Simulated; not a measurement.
# GaP: a single-point run

Wanted: a converged single-point run for GaP, and a check of what comes out. The structure is shown as the input types it. The cell is built on a prototype (rocksalt) and needn't be the phase found in nature.

Method: density functional or hybrid calculation with the settings of its input, plane waves (as first typed).

## (1) Starting point

The structure is cubic, space group Fm-3m (No. 225). Conventional cell: a = 5.117 Å, b = 5.117 Å, c = 5.117 Å, α = 90.00°, β = 90.00°, γ = 90.00°. Ga (site symmetry m-3m) is surrounded by 6 P at 2.56 Å. P (site symmetry m-3m) is surrounded by 6 Ga at 2.56 Å.

Structure file:

```cif
data_structure
_symmetry_space_group_name_H-M 'P 1'
_symmetry_Int_Tables_number 1
_cell_length_a 3.6183
_cell_length_b 3.6183
_cell_length_c 3.6183
_cell_angle_alpha 60.000
_cell_angle_beta 60.000
_cell_angle_gamma 60.000
_cell_volume 33.50
loop_
_atom_site_label
_atom_site_type_symbol
_atom_site_fract_x
_atom_site_fract_y
_atom_site_fract_z
_atom_site_occupancy
Ga1 Ga 0.00000 0.00000 0.00000 1
P1 P 0.50000 0.50000 0.50000 1
```

## (2) The calculation

Input file input.yaml:

```yaml
crystal:
  lattice:
    - [0.0, 2.5585352627, 2.5585352627]
    - [2.5585352627, 0.0, 2.5585352627]
    - [2.5585352627, 2.5585352627, 0.0]
  atoms:
    - { symbol: Ga, position: [0.0, 0.0, 0.0] }
    - { symbol: P, position: [0.5, 0.5, 0.5] }
kpoints:
  mp_grid: { grid: [6, 6, 6] }
hamiltonian:
  xc: r2scan
scf:
  occupations: { method: methfessel_paxton, width: 1.5 }
  n_extra_bands: 4
output:
  forces: true
  stress: true
  eigenvalues: true
```

On the command line:

```console
dft run input.yaml --threads 4 --pin off --max-ram 3686MiB --backend cpu --events-out ev --progress --plain --runs-dir out
```

Q: Will this input give a usable result? If not, why, and what should change?

The run converged and reported no error. That alone doesn't make the input a sound one.

In the input, scf.occupations.method is methfessel_paxton; scf.occupations.width is 1.5. Occupations are smeared over electronvolts, wider than many features of the bands.

Run again and compare: set scf.occupations.method to fermi_dirac and scf.occupations.width to 0.02.

Timing: the run behind this (2 atoms in its input) took 1.8 s (wall time) on 4 threads (processor not recorded). The program was a development build.
